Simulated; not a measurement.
A series in volume per atom on LaSb

Results calculated with an electronic-structure code, not measured. Plane-wave density functional theory, PAW datasets, Gaussian smearing 0.05 eV: one cell in which all forces lie under 0.002 eV/angstrom; stress (xx yy zz yz xz xy) and pressure positive in compression; site moments are of spin alone; formation energy from the elements run alike, uncorrected.

Cell of the first row (space group Fm-3m, No. 225):
```
CELL_PARAMETERS angstrom
0.00000 3.21330 3.21330
3.21330 0.00000 3.21330
3.21330 3.21330 0.00000
ATOMIC_POSITIONS crystal
La 0.50000 0.50000 0.50000
Sb 0.00000 0.00000 0.00000
```

Settings of every row: paw set soft_2; functional PBE; spin treatment none; moment partition spheres; spin axis none; wave cutoff 420 eV; k mesh 10x10x10; SCF start atoms; lower state search light; symmetry use detected.

Atom first moment, atom hubbard u: 0 on all atoms.

```csv
row,volume per atom (Å³),formation energy (eV per atom),pressure (GPa),energy above relaxed cell (meV per atom)
1,33.18,-1.2568,3.318,19.04
2,33.706,-1.2661,2.318,9.8
3,34.409,-1.2735,1.098,2.36
4,34.512,-1.2742,0.930,1.71
5,34.726,-1.2752,0.588,0.7
6,35.111,-1.2759,-0.002,0
7,35.813,?,?,?
8,36.515,-1.2673,-1.876,8.56
9,37.569,-1.2511,-3.044,24.8
10,38.622,-1.2277,-4.051,48.17
```

Question: what formation energy and pressure should row 7 give?

Worked fit of formation energy. Take u = (V_r/V)^(2/3) − 1 with V_r = 34.726 Å³ an atom, which is twice the finite (Eulerian) strain; such expansions in the strain, on which the Birch-Murnaghan equation of state is built, carry the rest volume and the bulk modulus. The shown rows have u = 0.03083, 0.02007, 0.00613, 0.00413, 0, -0.00732, -0.03294, -0.05111, -0.06843. Least squares give formation energy = −1.27515 + 0.1927 × u + 12.965 × u² eV per atom; a straight line predicts inner rows, each left out in turn, worse (root mean square 0.0094 against 8.6e-05 eV per atom). The rows lie off it by 0.0001, 0.0000, 0.0000, -0.0001, 0.0000, 0.0000, 0.0001, 0.0000, -0.0001. The withheld row has u = -0.02034, so the fit gives −1.27515 + 0.1927 × (-0.02034) + 12.965 × (-0.02034)² = -1.2737 eV per atom.

The calculation gave -1.2737 eV per atom. The fit meets it to the printed digit.

Worked fit of pressure. Take u = (V_r/V)^(2/3) − 1 with V_r = 34.726 Å³ an atom, which is twice the finite (Eulerian) strain; such expansions in the strain, on which the Birch-Murnaghan equation of state is built, carry the rest volume and the bulk modulus. The shown rows have u = 0.03083, 0.02007, 0.00613, 0.00413, 0, -0.00732, -0.03294, -0.05111, -0.06843. Least squares give pressure = 0.5877 + 81.696 × u + 217.63 × u² + 206.6 × u³ GPa; a parabola predicts inner rows, each left out in turn, worse (root mean square 0.0069 against 0.0031 GPa). The rows lie off it by -0.001, 0.001, 0.001, 0.001, 0.000, -0.003, -0.001, 0.003, -0.001. The pressure vanishes at u = -0.0073, or V = 35.11 Å³ an atom, and there the bulk modulus at fixed shape and fractions is B = −V dP/dV = (2/3)(1 + u) dP/du = 52 GPa. The withheld row has u = -0.02034, so the fit gives 0.5877 + 81.696 × (-0.02034) + 217.63 × (-0.02034)² + 206.6 × (-0.02034)³ = -0.986 GPa.

The calculation gave -0.990 GPa. The fit lies 0.004 GPa (0.054 % of the column's range) above it; its largest miss of a shown row is 0.003 GPa.

The other values of row 7: energy above relaxed cell 2.23 meV per atom.

Time and hardware: 10 timed runs behind this (PBE single point; inputs of 2 atoms) took 3.2 to 5.1 s of wall time each (median 4.3 s), on 2 threads of Arm Neoverse N1. Launch command: `dft run input.yaml --threads 2 --pin off --max-ram 3072MiB --backend cpu --events-out ev --progress --plain --runs-dir out`. The hosts were shared, so the times are rough. The program was a development build.
